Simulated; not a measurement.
Level of theory: DFT PBE, scalar-relativistic, plane waves, PAW. Settings: cutoff 420 eV, Γ-centred meshes spaced at most about 0.3 Å⁻¹, and about 0.25 Å⁻¹ or finer for metals (2π included), Gaussian smearing. No spin polarisation.

Each guess is relaxed in cell and atoms at zero pressure, on a coarse mesh first where it starts far from rest and then on a converged one. The steps can't lower the symmetry of the start, but it can rise. Energies are static (0 K, no zero-point motion).

Two unrelaxed guesses for Hf3Br2:

A.

```
Hf Br
1.0
    -4.08124    4.08124    2.95586
     4.08124   -4.08124    2.95586
     4.08124    4.08124   -2.95586
Hf Br
3 2
Direct
  0.50000 0.00000 0.50000
  0.00000 0.50000 0.50000
  0.50000 0.50000 0.00000
  0.76923 0.76923 0.00000
  0.23077 0.23077 0.00000
```

B.

```
Hf Br
1.0
     5.13488    0.00000    0.00000
     0.00000    5.13488    0.00000
     0.00000    0.00000    5.13488
Hf Br
3 2
Direct
  0.50000 0.00000 0.00000
  0.00000 0.50000 0.00000
  0.00000 0.00000 0.50000
  0.50000 0.50000 0.50000
  0.00000 0.00000 0.00000
```

Task: Do they relax into the same structure? If not, which is lower?

Result: No. A ends lower, by 0.39 eV/atom. A: I4/mmm at 39.4 Å³/atom → I4/mmm at 25.1 Å³/atom; B: Pm-3m at 27.1 Å³/atom → Pm-3m at 25.2 Å³/atom. Counting Br atoms around Hf (those within 1.25 times the shortest such distance or 1.15 times the sum of covalent radii, 1.27 where that leaves under three; a plus sign parts nearer from farther groups; a slash parts the counts of unlike sites), the end of A has Hf 2/4+4 and the end of B has Hf 2+4. End of A. Conventional cell: a = 5.419 Å, c = 8.562 Å. Around Hf on a site of symmetry mmm lie 2 Hf at 2.71 Å, 4 Br at 3.12 Å, 4 Hf at 3.83 Å and 4 Br at 3.84 Å; around Hf on a site of symmetry 4/mmm lie 4 Hf at 2.71 Å and 2 Br at 2.73 Å; around Br lie 1 Hf at 2.73 Å, 1 Br at 3.11 Å and 4 Hf at 3.12 Å. End of B. Conventional cell: a = 5.014 Å. Around Hf lie 2 Br at 2.51 Å, 4 Br at 3.55 Å and 8 Hf at 3.55 Å; around Br on its first site lie 12 Hf at 3.55 Å; Br on its second site is surrounded by 6 Hf at 2.51 Å.

Ends held by symmetry can be saddle points. Neither end is the lowest form computed: that has space group I4/mmm (No. 139) and lies 1.10 eV/atom below the better end. Even the lowest of the cells shown lies +0.56 eV/atom against the elements. These runs have no spin–orbit coupling, which can matter for Hf. Some candidate types were left out of the draw beforehand, so a known form may be missing.
